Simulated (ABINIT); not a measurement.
TePd:

```
CELL_PARAMETERS angstrom
3.63109 0.00000 0.00000
0.00000 3.63109 0.00000
0.00000 0.00000 3.63109
ATOMIC_POSITIONS crystal
Pd 0.00000 0.00000 0.00000
Te 0.50000 0.50000 0.50000
```

Measurements of this composition are mostly on another form, of space group No. 194.

Base run:

* Program: ABINIT 10.8.3 (patched build)
* Functional: PBE
* Potentials or basis: unnamed-code PAW PBE default generated set, frozen core
* Cutoff: 419 eV
* k mesh: 5 × 5 × 5
* Occupations: gaussian, width 0.05 eV
* Spin: no spin polarisation
* Hubbard terms: Pd d U = 2 eV

Its results: pressure -10.5 GPa.

The run is repeated on the same cell with these changes: spin from no spin polarisation to collinear spin, ferromagnetic start; fixed moment from none to 4 μB. What comes out?

Pressure 7.1 GPa; site moments Pd +1.74; Te +1.29 μB.

Caveats: the U is typed as a test and isn't derived for this compound; U without spin polarisation on a metal has little footing (some runs); the moment is held away from its start (some runs); the total moment is fixed, so each spin has its own Fermi level (some runs).

Cost: of two timed runs behind this (PBE+U single point; inputs of 2 atoms), the shorter took 16 s of wall time and the longer 32 s, on one thread of AMD EPYC 9R45 (Zen 5). Launch command: `abinit run.abi > log 2>&1`. The hosts were shared with other jobs, which can slow a run.
